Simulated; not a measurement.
**Calculated 17O NMR of the central transition for WO3 under strain**

Cell: a COD entry, relaxed with PBE at fixed cell and then changed (z stretched by 2 %, ions relaxed).

```
W O
1.0
     5.55800    0.00000    0.00000
     0.00000    5.55800    0.00000
     0.00000    0.00000    3.81990
W O
2 6
Direct
  0.50000 0.00000 0.96950
  0.00000 0.50000 0.03050
  0.50000 0.00000 0.49828
  0.00000 0.50000 0.50172
  0.25000 0.75000 0.00000
  0.75000 0.75000 0.00000
  0.75000 0.25000 0.00000
  0.25000 0.25000 0.00000
```

Sites (sets of like atoms) are named by element and the number of their first atom in this list.

The numbers come from a DFT calculation (PBE, plane waves and PAW, scalar-relativistic, 420 eV cutoff, Γ-centred 6×6×8 k-points, Fermi–Dirac smearing 0.02 eV).

17O has I = 5/2 and Q = -25.58 mb (Pyykkö 2018); at 16.4 T its Larmor frequency is ν₀ = 94.7 MHz. Only the quadrupole interaction is simulated: positions count from each site's isotropic chemical shift, and J coupling is left out, as are shift anisotropy and dipolar coupling, which fast spinning averages.

Q: What does the 17O spectrum (fast magic-angle spinning) show for each site?

A: 

| site | first shell | C_Q (MHz) | η | P_Q (MHz) | δ_QIS (ppm) | breadth (kHz) |
| --- | --- | --- | --- | --- | --- | --- |
| O3 | 2 W at 1.80–2.02 Å, angle 180° | -1.29 | 0.00 | 1.29 | -1.11 | 0.226 |
| O5 | 2 W at 1.97 Å, angle 180° | -3.18 | 0.29 | 3.22 | -6.95 | 1.51 |

δ_QIS = −(ν_Q²/30ν₀²)[I(I+1) − 3/4](1 + η²/3) × 10⁶ ppm with ν_Q = 3|C_Q|/[2I(2I−1)]; it falls as 1/B₀² in ppm, and the breadth as 1/B₀ in kHz.

An axis of threefold or higher order runs through O3, so V_zz lies along it and η is zero. At O5 V_zz points along the line of its two bonds (within 7°).

Without spin–orbit coupling the gradients at and beside W can be off by some per cent, at some sites by more. With a gap of 0.5 eV on this mesh, the gradients can still move by some per cent as the k-mesh gets denser. At this changed cell the PBE pressure is -9 GPa. The database positions were far from equilibrium, so the relaxed structure may not be the compound's real one.

The relaxation (7 steps) took 37 s of wall time (37 s of CPU time) and 0.59 GiB at its peak, on 1 thread of Intel Xeon 6975P-C (Granite Rapids) (x86_64; 16 cores open to the job, memory cap 3.0 GiB, no GPU), a shared host with a load of 0.1 a core.
